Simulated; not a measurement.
Cd3SO2 (Cmc2_1) at 2 levels of theory

One geometry, relaxed with PBE; plane waves with PAW potentials, scalar-relativistic. No spin polarisation. Gaps are the least over mesh and band path; pressure is positive in compression.

```
Cd S O
1.0
     5.77029   -3.30014    0.00000
     5.77029    3.30014    0.00000
     0.00000    0.00000    6.11583
Cd S O
6 2 4
Direct
  0.83228 0.53812 0.36046
  0.46188 0.16772 0.36046
  0.16772 0.46188 0.86046
  0.53812 0.83228 0.86046
  0.79795 0.20205 0.91889
  0.20205 0.79795 0.41889
  0.81883 0.18117 0.49711
  0.18117 0.81883 0.99711
  0.83714 0.50727 0.99654
  0.49273 0.16286 0.99654
  0.16286 0.49273 0.49654
  0.50727 0.83714 0.49654
```

```json
{"level": "PBE", "cutoff (eV)": "420", "k mesh": "6×6×6", "gap (eV)": "0.27", "pressure (GPa)": "0.0"}
```

Q: What comes out on the same cell with r2SCAN?

A:
```csv
level,cutoff (eV),k mesh,gap (eV),pressure (GPa)
r2SCAN,500,6×6×6,0.66,-2.7
```

The structure comes from a proposed guess; another structure or a mixture of phases may lie lower.

Wall time of the runs with 12 atoms in the input, where recorded: PBE cell relaxation (2 runs), 38 s to 7.3 min each; PBE single point, 8 min; r2SCAN single point, 12 min. They ran on one thread of Intel Xeon Platinum 8375C (Ice Lake). This isn't a like-for-like benchmark. The hosts were shared, and the program was a development build.
